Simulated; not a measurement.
Level of theory: DFT PBE, scalar-relativistic, plane waves, PAW. All cells share a 420 eV cutoff and Γ-centred k meshes spaced at most about 0.3 Å⁻¹ (about 0.25 or finer for metals, 2π included). No spin polarisation.

Temperature and zero-point effects are left out.

Two relaxed structures of Zr2Pb2O3:

A. Space group I2_13 (No. 199), cubic, a = 8.835 Å. Around Zr lie 3 O at 1.95 Å and 1 Pb at 3.22 Å; Pb has 1 Zr at 3.22 Å, 3 O at 3.33 Å and 3 Pb at 3.36 Å; around O lie 2 Zr at 1.95 Å, 4 O at 3.12 Å and 2 Pb at 3.33 Å.

B. Space group P-3m1 (No. 164), trigonal, a = 3.344 Å, c = 14.501 Å. Around Zr lie 3 O at 2.13 Å and 3 O at 2.35 Å; Pb is surrounded by 9 Pb at 3.34–3.43 Å; O on a site of symmetry 3m is surrounded by 3 Zr at 2.13 Å; around O on a site of symmetry -3m lie 6 Zr at 2.35 Å.

Task: Which would you expect to be lower, and how large is the difference?

Result: B is lower, by 110 meV/atom. A has space group I2_13 (No. 199), 24.6 Å³/atom and no gap on its mesh; B has space group P-3m1 (No. 164), 20.1 Å³/atom and no gap. Counting O atoms around Pb and Zr (those within 1.25 times the shortest such distance or 1.15 times the sum of covalent radii, 1.27 where that leaves under three; a plus sign parts nearer from farther groups; the shortest distance is added where it exceeds 1.18 times the sum of covalent radii), A has Zr 3, Pb 3+3 from 3.3 Å and B has Zr 3+3, Pb 3 from 4.1 Å. Both come from invented guesses.

Weakly bound directions are ill-defined at this level, which has no dispersion term (P-3m1), and this can change margins and order among such cells. These runs have no spin–orbit coupling, which can matter for Pb. Cells relaxed within their symmetry can be saddle points.
